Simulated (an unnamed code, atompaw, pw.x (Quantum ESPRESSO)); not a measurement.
# Ru: does the PAW (atompaw) potential hold in the solid?

```json
{"Element": "Ru (Z = 44)", "Generator": "atompaw 4.2.0.5", "Type": "PAW", "Functional": "PBEsol", "Relativity": "scalar-relativistic", "Frozen core": "[Ar] 3d10", "Valence charge": "16", "Reference configuration": "4s2 4p6 4d7 5s1 5p0", "Partial waves": "4s (bound): rc 1.45 bohr; 5s (bound): rc 2.20 bohr; 4p (bound): rc 1.45 bohr; 5p (bound, empty): rc 2.20 bohr; 4d (bound): rc 2.20 bohr; 4d channel at 0.05 Ry: rc 2.20 bohr", "Local potential": "bessel scheme, radius 1.80 bohr", "Core correction": "smooth core density matched at 1.60 bohr", "Augmentation charge": "sinc compensation charge, radius 1.70 bohr; PAW radius 2.20 bohr; waves and projectors: custom rrkj gramschmidtortho"}
```

Atomic tests: cutoffs needed: 40 Ry and 70 Ry (the cutoffs (Ry, on a coarse ladder) from which the occupation-weighted sum of valence levels, in a spherical-Bessel basis at the reference potential, stays within 10 and 1 mRy of its value at 400 Ry); ghost test: no extra level below or beside the all-electron valence levels (s, p, d, f tested) (spherical-Bessel basis up to 400 Ry, 20 bohr box); lowest eigenvalue of the overlap operator: 0.42 (s channel).

Crystal test: sc Ru in pw.x 7.5, no spin, 13³ k-points, Fermi–Dirac smearing 0.01 Ry, cutoffs 85/850 Ry. The reference is all-electron LAPW (unnamed code) with the same functional, mesh and smearing; V0 and B0 come from Birch–Murnaghan fits to the pressures at five volumes. Errors are pseudo minus all-electron; Δ is the rms difference of the E(V) curves that follow from these fits, minima aligned, over ±6 % about the mean V0. Mesh and smearing are coarse, so the numbers serve the comparison and aren't converged zero-temperature values; the lattice is a test structure that the element need not adopt.

All-electron: a0 = 2.482 Å (V0 = 15.29 Å³/atom), B0 = 244.4 GPa.

How far does the potential miss the all-electron equation of state?

mean pressure error (GPa): +2.95; a0 (Å): 2.492; a0 error (%): +0.38; B0 error (%): -0.2; Δ (meV/atom): 9.5.

```tsv
V (Å³/atom)	P all-electron (GPa)	P pseudo (GPa)
14.509	14.56	18.23
14.891	6.94	10.19
15.273	0.32	3.22
15.655	-5.41	-2.82
16.037	-10.37	-8.05
```

At the middle volume, how do free energy and pressure move when the wave cutoff is lowered (ecutrho held at 850 Ry)?

| cutoff (Ry) | shift of F (meV/atom) | shift of P (GPa) |
| --- | --- | --- |
| 38 | +95.3 | -5.41 |
| 51 | +44.2 | -0.85 |
| 68 | +5.1 | -0.44 |

The run at the middle volume (84 k-points, 7 iterations) took about 11 s on one core of a shared host (AMD EPYC 9R45 96-Core Processor, 96 threads, 376 GiB, load 31).
